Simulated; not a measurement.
**Ba2CuO2F2, a cell with some sites substituted**

```yaml
crystal:
  lattice:
    - [-0.04875, 3.94852, -0.09682]
    - [4.14713, -0.04875, -0.00399]
    - [2.05596, 2.11413, -7.04798]
  atoms:
    - { symbol: F, position: [0.73997, 0.26166, 0.49778] }
    - { symbol: F, position: [0.26917, 0.77358, 0.48867] }
    - { symbol: Ba, position: [0.37596, 0.35285, 0.26498] }
    - { symbol: Ba, position: [0.61780, 0.64872, 0.73560] }
    - { symbol: O, position: [0.48948, 0.99711, 0.99532] }
    - { symbol: O, position: [0.99553, 0.48432, 0.99499] }
    - { symbol: Cu, position: [0.00099, 0.01342, 0.00096] }
```

Method: PBE, spin-orbit coupling; PAW, plane waves to 420 eV, 5×5×3 (shifted by 0, 0, 0.5 steps) mesh, fermi-dirac occupations (width 0.0119 eV), atoms fixed.

The state carries no moments; the state need not be the lowest.

Task: Which atom feels the largest force, and which way?

Result: The largest is on Cu7: 0.77 eV/Å, components (-0.57, -0.50, 0.14). It makes 127° with the line to a nearest neighbour, O5 at 1.92 Å.

Task: Metal or insulator?

Result: It is a metal, with about 0.86 states/eV a cell as the mean within 0.25 eV of the Fermi level, mostly O p (55 %) and Cu d (40 %).

Task: Give the Bader charges.

Result: Bader charges in e: Ba +1.58, Cu +0.88, O -1.18, F -0.83. In the mean Ba gives up most and O takes most.

Task: What does the stress say?

Result: The pressure is 5.7 GPa (compression positive), so with the atoms held at these fractions the cell would first expand. The principal stresses 4.1, 4.4, 8.7 GPa differ, so its shape would change too.

Task: Is it stable against the elements?

Result: -2.50 eV an atom against the elements' usual phases (free molecules for gases, crystals otherwise, with no correction for O₂ or N₂), so it is bound against them; other compounds may still compete. Relaxing would lower it.

Origin: a cell with some sites substituted, so it need not be a known compound. Caveats: the k mesh is coarse if the cell is a metal; the SCF threshold is loose for a stress.

Timing: the run behind this (7 atoms in its input) took 2 min (wall time) on 4 threads (processor not recorded). The program was a development build.
